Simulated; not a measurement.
Theory: DFT PBE, scalar-relativistic, plane waves, PAW. Settings: cutoff 420 eV, Γ-centred meshes spaced at most about 0.3 Å⁻¹, and about 0.25 Å⁻¹ or finer for metals (2π included), Gaussian smearing. No spin polarisation.

Temperature and zero-point effects are left out.

Compare these two cells of Yb3LuTi, each relaxed at this level.

A.

Space group P4mm (No. 99). a = 5.291 Å, b = 5.291 Å, c = 5.474 Å, α = 90.00°, β = 90.00°, γ = 90.00°
```json
{"atom": "Yb", "site": "2c", "symmetry": "2mm.", "x": "0.0000", "y": "0.5000", "z": "0.7179"}
{"atom": "Yb", "site": "1a", "symmetry": "4mm", "x": "0.0000", "y": "0.0000", "z": "0.2958"}
{"atom": "Lu", "site": "1b", "symmetry": "4mm", "x": "0.5000", "y": "0.5000", "z": "0.1731"}
{"atom": "Ti", "site": "1a", "symmetry": "4mm", "x": "0.0000", "y": "0.0000", "z": "0.8315"}
```

B.

Space group Pm-3m (No. 221). a = 5.380 Å, b = 5.380 Å, c = 5.380 Å, α = 90.00°, β = 90.00°, γ = 90.00°
| atom | site | symmetry | x | y | z |
| --- | --- | --- | --- | --- | --- |
| Yb | 3c | 4/mm.m | 0.5000 | 0.5000 | 0.0000 |
| Lu | 1a | m-3m | 0.0000 | 0.0000 | 0.0000 |
| Ti | 1b | m-3m | 0.5000 | 0.5000 | 0.5000 |

Question: Which form is favoured at zero pressure, and by what margin per atom?

Answer: A is lower, by 24 meV/atom. A has space group P4mm (No. 99), 30.6 Å³/atom and no gap on its mesh; B has the antiperovskite type, space group Pm-3m (No. 221), 31.2 Å³/atom and no gap. Counting all near atoms (those within 1.25 times the shortest distance at each site; a plus sign parts nearer from farther groups; a slash parts the counts of unlike sites), A has Yb 1+1/2, Lu 16, Ti 6 and B has Yb 2, Lu 12+8, Ti 6. Even the lower one lies +0.56 eV/atom against the reference forms of the elements (uncorrected), so neither is stable at this level. In A, around Yb on a site of symmetry 2mm lie 2 Ti at 2.72 Å, 2 Yb at 3.51 Å, 2 Lu at 3.63 Å, 4 Yb at 3.74 Å and 2 Lu at 3.99 Å; Lu has 12 Yb at 3.63–3.99 Å and 4 Ti at 4.18 Å; Ti is surrounded by 1 Yb at 2.54 Å, 4 Yb at 2.72 Å, 1 Yb at 2.93 Å and 4 Lu at 4.18 Å; 1 more site not described. In B, Yb is surrounded by 2 Ti at 2.69 Å, 4 Lu at 3.80 Å and 8 Yb at 3.80 Å; around Lu lie 12 Yb at 3.80 Å; around Ti lie 6 Yb at 2.69 Å. Both come from invented guesses.

For metals, differences of a few meV/atom aren't resolved. The 4f shell of Yb is treated without a Hubbard U. Cells relaxed within their symmetry can be saddle points.
